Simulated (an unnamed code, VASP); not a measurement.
One calculation of TiSe, two programs

```
Ti Se
1.0
     0.00000    3.08218    3.08218
     3.08218    0.00000    3.08218
     3.08218    3.08218    0.00000
Ti Se
1 1
Cartesian
  0.0000 0.0000 0.0000
  1.5411 1.5411 1.5411
```

Change from the starting cell: volume scaled by 0.98.

Alike in both runs: task single point; functional PBE; k mesh 8 × 8 × 8; occupations fermi-dirac, width 0.05 eV; no spin polarisation.

|  | VASP | unnamed code |
| --- | --- | --- |
| version | VASP 6.6.1 | unnamed code |
| potentials or method | VASP PAW PBE potentials, release 64 (Ti_sv, Se) | unnamed-code PAW |
| plane-wave cutoff (eV) | 520 | 420 |
| valence electrons in the cell | 18 | 28 |

```tsv
	VASP	unnamed code	unnamed code less VASP
gap on the k mesh at the Fermi level (eV)	none	none	-
pressure (GPa)	-9.3	-9.4	-0.06
```

A gap of «none» marks a metal or a gap that the smearing closes. The functional is the same, so the differences come from potentials, cutoffs and numerics. The two sets of potentials don't hold the same shells in valence.

Time and hardware:

|  | VASP | unnamed code |
| --- | --- | --- |
| wall time | not given | 2.4 s |
| run on | 1 core | 1 thread |
| processor | AMD EPYC 7R43 (Zen 3) | Intel Xeon at 2.3 GHz |
| launch command | `mpirun -np 1 vasp_std > vasp.out` | `dft run input.yaml --threads 1 --pin off --max-ram 3584MiB --backend cpu --events-out ev --progress --plain --runs-dir out` |

Each run was timed once on a shared host, so it is rough. A time includes anything else that the run computed. The unnamed code was a development build.
